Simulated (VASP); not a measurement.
Here is a VASP 6.6.1 calculation.

File INCAR:

```
SYSTEM = Al4N
PREC = Accurate
ENCUT = 520
EDIFF = 1E-7
ISMEAR = 0
SIGMA = 0.1
LREAL = .False.
LASPH = .True.
NELM = 100
ALGO = Fast
ISIF = 2
LWAVE = .False.
LCHARG = .False.
GGA = PE
NBANDS = 16
```

Contents of KPOINTS:

```
regular mesh
0
Gamma
  10 10 10
  0 0 0
```

Contents of POSCAR:

```
Al4N
1.0
    3.7364500984     -2.7702216995     -0.0169405864
    3.7364500984      2.7702216995     -0.0169405864
   -3.7186253145      0.0000000000      3.7526273134
Al N
4 1
Direct
    0.8195064088      0.8195064088      0.1448078845
    0.1804935912      0.1804935912      0.8551921155
    0.3252376346      0.3252376346      0.5056683216
    0.6747623654      0.6747623654      0.4943316784
    0.5000000000      0.5000000000      0.0000000000
```

Potentials or basis: VASP PAW PBE potentials, release 64 (Al, N).

Run with:

```sh
$ cat potpaw_PBE.64/Al/POTCAR potpaw_PBE.64/N/POTCAR > POTCAR
$ mpirun -np 1 vasp_std > vasp.out
```

(1) What does it give for the pressure?

(2) Estimate the band gap on the k mesh.

Results:

(1) 0.0 GPa.

(2) none (metal or under the smearing width).

The PBE single point behind this (5 atoms in its input) needed 4.7 min of wall time on one MPI rank of Intel Xeon Platinum 8488C (Sapphire Rapids). The host was shared with other jobs.
